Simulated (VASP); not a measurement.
# ZrB (Fm-3m) in VASP: single point with r2SCAN

Aim: the single point of ZrB with r2SCAN.

Program: VASP 6.6.1. These are calculated values, not measurements. Logs are shortened: lines on timing, memory, paths and dates and some standing lists are left out, and cuts for length are marked.

## Step 1: The crystal as given

Symmetry: Fm-3m, No. 225, cubic system. Conventional cell: a = 4.679 Å, b = 4.679 Å, c = 4.679 Å, α = 90.00°, β = 90.00°, γ = 90.00°. Zr (site symmetry m-3m) has 6 B at 2.34 Å as nearest neighbours. Around B (site symmetry m-3m) lie 6 Zr at 2.34 Å.

The cell was built by a generator and needn't be a form met in nature.

## Step 2: Single point, r2SCAN

File POSCAR:

```
ZrB
1.0
    0.0000000000      2.3392930000      2.3392930000
    2.3392930000      0.0000000000      2.3392930000
    2.3392930000      2.3392930000      0.0000000000
Zr B
1 1
Direct
    0.0000000000      0.0000000000      0.0000000000
    0.5000000000      0.5000000000      0.5000000000
```

File INCAR.step1:

```
SYSTEM = ZrB
PREC     = Accurate       ! precision mode
ENCUT    = 520            ! plane-wave cutoff, eV
ISMEAR   = -1             ! smearing method
SIGMA    = 0.1            ! smearing width, eV
LREAL    = .FALSE.        ! projectors in reciprocal space
LASPH    = .TRUE.         ! aspherical terms in the spheres
NELM     = 100            ! most SCF steps
NBANDS   = 14             ! bands
GGA      = PE             ! functional
ALGO     = Normal         ! electronic algorithm
EDIFF    = 1E-4           ! SCF threshold, eV
LWAVE    = .TRUE.         ! write WAVECAR
LCHARG   = .FALSE.        ! write CHGCAR
```

File INCAR.step2:

```
SYSTEM = ZrB
PREC     = Accurate       ! precision mode
ENCUT    = 520            ! plane-wave cutoff, eV
EDIFF    = 1E-6           ! SCF threshold, eV
ISMEAR   = -1             ! smearing method
SIGMA    = 0.1            ! smearing width, eV
LREAL    = .FALSE.        ! projectors in reciprocal space
LASPH    = .TRUE.         ! aspherical terms in the spheres
NELM     = 100            ! most SCF steps
ALGO     = Normal         ! electronic algorithm
ISIF     = 2              ! what is computed and relaxed
LWAVE    = .FALSE.        ! write WAVECAR
LCHARG   = .TRUE.         ! write CHGCAR
METAGGA  = R2SCAN         ! meta-GGA
LMIXTAU  = .TRUE.       
LELF     = .TRUE.         ! ELF
LVHAR    = .TRUE.       
NBANDS   = 14             ! bands
ISTART   = 1
```

File KPOINTS:

```
regular mesh
0
G
  12 12 12
  0 0 0
```

Potentials or basis: VASP PAW PBE potentials, release 64 (Zr_sv, B).

Started as:

```console
cat potpaw_PBE.64/Zr_sv/POTCAR potpaw_PBE.64/B/POTCAR > POTCAR
cp INCAR.step1 INCAR
mpirun -np 1 vasp_std > vasp.out
cp INCAR.step2 INCAR
mpirun -np 1 vasp_std > vasp.out
```

OUTCAR:

```text
SYSTEM = ZrB
   PREC = Accurate
   ENCUT = 520
   EDIFF = 1E-6
   ISMEAR = -1
   LREAL = .FALSE.
   LASPH = .TRUE.
   NELM = 100
   ISIF = 2
   METAGGA = R2SCAN
   ISTART = 1

 ion  position               nearest neighbor table
   1  0.000  0.000  0.000-   2 2.34   2 2.34   2 2.34   2 2.34   2 2.34   2 2.34
   2  0.500  0.500  0.500-   1 2.34   1 2.34   1 2.34   1 2.34   1 2.34   1 2.34

  LATTYP: Found a face centered cubic cell.
 ALAT       =     4.6785860000

  Lattice vectors:

 A1 = (   0.0000000000,   2.3392930000,   2.3392930000)
 A2 = (   2.3392930000,   0.0000000000,   2.3392930000)
 A3 = (   2.3392930000,   2.3392930000,   0.0000000000)

Analysis of symmetry for initial positions (statically):
=====================================================================
 Subroutine PRICEL returns:
 Original cell was already a primitive cell.

 Routine SETGRP: Setting up the symmetry group for a
 face centered cubic supercell.

 Subroutine GETGRP returns: Found 48 space group operations
 (whereof 48 operations were pure point group operations)
 out of a pool of 48 trial point group operations.

The static configuration has the point symmetry O_h .

Analysis of symmetry for dynamics (positions and initial velocities):
=====================================================================
 Subroutine PRICEL returns:
 Original cell was already a primitive cell.

 Routine SETGRP: Setting up the symmetry group for a
 face centered cubic supercell.

 Subroutine GETGRP returns: Found 48 space group operations
 (whereof 48 operations were pure point group operations)
 out of a pool of 48 trial point group operations.

The dynamic configuration has the point symmetry O_h .

 Subroutine INISYM returns: Found 48 space group operations
 (whereof 48 operations are pure point group operations),
 and found     1 'primitive' translations

----------------------------------------------------------------------------------------

                                     Primitive cell

  volume of cell :      25.6026

  direct lattice vectors                    reciprocal lattice vectors
     0.000000000  2.339293000  2.339293000    -0.213739792  0.213739792  0.213739792
     2.339293000  0.000000000  2.339293000     0.213739792 -0.213739792  0.213739792
     2.339293000  2.339293000  0.000000000     0.213739792  0.213739792 -0.213739792

  length of vectors
     3.308259887  3.308259887  3.308259887     0.370208180  0.370208180  0.370208180

  position of ions in fractional coordinates (direct lattice)
     0.000000000  0.000000000  0.000000000
     0.500000000  0.500000000  0.500000000

  ion indices of the primitive-cell ions
   primitive index   ion index
                 1           1
                 2           2

----------------------------------------------------------------------------------------

 KPOINTS: regular mesh

Automatic generation of k-mesh.
 Grid dimensions read from file:
 generate k-points for:   12   12   12

 Generating k-lattice:

  Cartesian coordinates                     Fractional coordinates (reciprocal lattice)
    -0.017811649  0.017811649  0.017811649     0.083333333  0.000000000  0.000000000
     0.017811649 -0.017811649  0.017811649     0.000000000  0.083333333  0.000000000
     0.017811649  0.017811649 -0.017811649     0.000000000  0.000000000  0.083333333

  Length of vectors
     0.030850682  0.030850682  0.030850682

  Shift w.r.t. Gamma in fractional coordinates (k-lattice)
     0.000000000  0.000000000  0.000000000

 Subroutine IBZKPT returns following result:
 ===========================================

 Found     72 irreducible k-points:

 Following reciprocal coordinates:
            Coordinates               Weight
  0.000000  0.000000  0.000000      1.000000
  0.083333  0.000000  0.000000      8.000000
  0.166667  0.000000  0.000000      8.000000
  0.250000  0.000000  0.000000      8.000000
  0.333333  0.000000  0.000000      8.000000
  0.416667  0.000000  0.000000      8.000000
[... 16 lines left out ...]
  0.500000  0.166667  0.000000     24.000000
 -0.416667  0.166667  0.000000     24.000000
 [... further k-points ...]
   k-points           NKPTS =     72   k-points in BZ     NKDIM =     72   number of bands    NBANDS=     14
   number of dos      NEDOS =    301   number of ions     NIONS =      2
   total plane-waves  NPLWV =  21952
   dimension x,y,z NGX =    28 NGY =   28 NGZ =   28
   dimension x,y,z NGXF=    56 NGYF=   56 NGZF=   56
   ions per type =               1   1
   NGX,Y,Z   is equivalent  to a cutoff of  14.07, 14.07, 14.07 a.u.
   NGXF,Y,Z  is equivalent  to a cutoff of  28.14, 28.14, 28.14 a.u.
 SYSTEM =  ZrB
   PREC   = accura    normal or accurate (medium, high low for compatibility)
   ISTART =      1    job   : 0-new  1-cont  2-samecut
   ICHARG =      0    charge: 1-file 2-atom 10-const
   ISPIN  =      1    spin polarized calculation?
   LNONCOLLINEAR =      F non collinear calculations
   LSORBIT =      F    spin-orbit coupling
   LASPH  =      T    aspherical Exc in radial PAW
   ENCUT  =  520.0 eV  38.22 Ry    6.18 a.u.   6.15  6.15  6.15*2*pi/ulx,y,z
   NELM   =    100;   NELMIN=  2; NELMDL=  0     # of ELM steps
   EDIFF  = 0.1E-05   stopping-criterion for ELM
   LREAL  =      F    real-space projection
   EDIFFG = 0.1E-04   stopping-criterion for IOM
   NSW    =      0    number of steps for IOM
   IBRION =     -1    ionic relax: 0-MD 1-quasi-New 2-CG
   NFREE  =      0    steps in history (QN), initial steepest desc. (CG)
   ISIF   =      2    stress and relaxation
   ISYM   =      2    0-nonsym 1-usesym 2-fastsym
   POTIM  = 0.5000    time-step for ionic-motion
   TEBEG  =    0.0;   TEEND  =   0.0 temperature during run
   PSTRESS=    0.0 pullay stress
   NELECT =      15.0000    total number of electrons
   NUPDOWN=      -1.0000    fix difference up-down
   EMIN   =  10.00;   EMAX   =-10.00  energy-range for DOS
   EFERMI =   0.00;   METHOD = LEGACY
   ISMEAR =    -1;   SIGMA  =   0.10  broadening in eV -4-tet -1-fermi 0-gaus
   EFERMI_NEDOS =   21; number of points for ismear=-14 and -15
   IALGO  =     38    algorithm
   IMIX   =      4    mixing-type and parameters
     AMIX     =   0.40;   BMIX     =  1.00
     AMIX_MAG =   1.60;   BMIX_MAG =  1.00
  volume/ion in A,a.u.               =      12.80        86.39
  Fermi-wavevector in a.u.,A,eV,Ry     =   1.369864  2.588667 25.531687  1.876526
  Thomas-Fermi vector in A             =   2.495701
   LORBIT       =      0    0 simple, 1 ext, 2 COOP (PROOUT), +10 PAW based schemes
   METAGGA = R2SCAN    functional components
   LHFCALC =     F    Hartree Fock is set to
   AEXX    =    0.0000 exact exchange contribution
   IVDW    =     0    specifies the selected vdW correction
   LEPSILON=     F    determine dielectric tensor
   LRPA    =     F    only Hartree local field effects (RPA)
 non-spin polarized calculation
  energy-cutoff  :      520.00
  volume of cell :       25.60
 maximum number of plane-waves:       701
 NGX is ok and might be reduce to    28
   NGX = 13   NGY = 13   NGZ = 13

 number of electron      15.0000000 magnetization

 Free energy of the ion-electron system (eV)
  ---------------------------------------------------
  ext. energy  EPLUGINS =         0.00000000
  ---------------------------------------------------
  free energy    TOTEN  =       -30.64472745 eV

  energy without entropy =      -30.61351152  energy(sigma->0) =      -30.62911948

 E-fermi :   8.8360     XC(G=0): -13.0432

 val. band max:        8.7965632784   @ k =   0.2500   0.0833   0.0000
 cond. band min:       8.8844542952   @ k =   0.3333   0.1667   0.0833
 fundamental gap:      0.0878910169
 Fermi energy:         8.8359586266

 k-point     1 :       0.0000    0.0000    0.0000
  band No.  band energies     occupation
      1     -39.6651      2.00000
      2     -16.7111      2.00000
      3     -16.7111      2.00000
      4     -16.7111      2.00000
      5      -0.0707      2.00000
      6      10.9838      0.00000
      7      10.9838      0.00000
      8      10.9838      0.00000
      9      12.6300      0.00000
     10      12.6300      0.00000
     11      12.7781      0.00000
     12      12.7782      0.00000
     13      12.7782      0.00000
     14      20.4094      0.00000

 k-point     2 :       0.0833    0.0000    0.0000
  band No.  band energies     occupation
      1     -39.6572      2.00000
      2     -16.7797      2.00000
      3     -16.7171      2.00000
      4     -16.7171      2.00000
      5       0.1243      2.00000
      6      10.3485      0.00000
      7      10.7579      0.00000
      8      10.7579      0.00000
      9      11.6062      0.00000
     10      11.6062      0.00000
     11      13.1010      0.00000
     12      14.4128      0.00000
     13      14.4128      0.00000
     14      20.8889      0.00000

 k-point     3 :       0.1667    0.0000    0.0000
  band No.  band energies     occupation
      1     -39.6354      2.00000
      2     -16.9632      2.00000
      3     -16.7337      2.00000
      4     -16.7336      2.00000
      5       0.6770      2.00000
      6       9.1603      0.07516
      7       9.6828      0.00042
      8       9.6828      0.00042
      9      11.8987      0.00000
     10      11.8987      0.00000
     11      13.5295      0.00000
     12      16.3197      0.00000
     13      16.3197      0.00000
     14      22.0798      0.00000
[... 324 lines left out ...]
 k-point    23 :       0.5000    0.1667    0.0000
  band No.  band energies     occupation
      1     -39.5350      2.00000
      2     -17.5595      2.00000
      3     -16.9468      2.00000
      4     -16.8605      2.00000
      5       3.5959      2.00000
      6       5.5261      2.00000
      7       7.7035      1.99998
      8       8.0147      1.99946
      9      13.2985      0.00000
     10      15.0868      0.00000
     11      16.2207      0.00000
     12      19.3308      0.00000
     13      20.0062      0.00000
     14      22.1059      0.00000

 k-point    24 :      -0.4167    0.1667    0.0000
  band No.  band energies     occupation
      1     -39.5330      2.00000
      2     -17.5686      2.00000
      3     -16.9803      2.00000
      4     -16.8363      2.00000
      5       3.9380      2.00000
      6       5.2123      2.00000
      7       7.7297      1.99997
      8       7.7297      1.99997
      9      14.3257      0.00000
     10      14.5399      0.00000
     11      15.9076      0.00000
     12      19.4786      0.00000
     13      20.4987      0.00000
     14      21.5022      0.00000

 [... further k-points ...]

------------------------ aborting loop because EDIFF is reached ----------------------------------------

  FORCE on cell =-STRESS in cart. coord.  units (eV):
  Direction    XX          YY          ZZ          XY          YZ          ZX
  --------------------------------------------------------------------------------------
  -------------------------------------------------------------------------------------
  Total        5.0560832      5.0560832      5.0560832     -0.0000000     -0.0000000      0.0000000
  in kB      316.4032489    316.4032489    316.4032489     -0.0000000     -0.0000000      0.0000000
  external PRESSURE =     316.4032489 kB  Pullay stress =       0.0000000 kB

 VOLUME and BASIS-vectors are now :
 -----------------------------------------------------------------------------
  energy-cutoff  :      520.00
  volume of cell :       25.60
      direct lattice vectors                 reciprocal lattice vectors
     0.000000000  2.339293000  2.339293000    -0.213739792  0.213739792  0.213739792
     2.339293000  0.000000000  2.339293000     0.213739792 -0.213739792  0.213739792
     2.339293000  2.339293000  0.000000000     0.213739792  0.213739792 -0.213739792

 POSITION                                       TOTAL-FORCE (eV/Angst)
 -----------------------------------------------------------------------------------
      0.00000      0.00000      0.00000         0.000000     -0.000000     -0.000000
      2.33929      2.33929      2.33929        -0.000000      0.000000      0.000000
 -----------------------------------------------------------------------------------
    total drift:                               -0.000000      0.000000      0.000000

  FREE ENERGIE OF THE ION-ELECTRON SYSTEM (eV)
  ---------------------------------------------------
  free  energy   TOTEN  =       -30.6447274461 eV

  energy  without entropy=      -30.6135115231  energy(sigma->0) =      -30.62911948
```

It took 72 s on 1 thread of AMD EPYC 9R45 (Zen 5), shared host; peak memory 0.15 GiB.

Results:

* Free energy: -30.6447 eV
* Pressure: 31.6 GPa
* Band gap on the k mesh: none (metal or under the smearing width)

Caveat: the pressure on the cell as given is tens of GPa; the PAW data sets were made with another functional, which shifts forces and pressure a little.
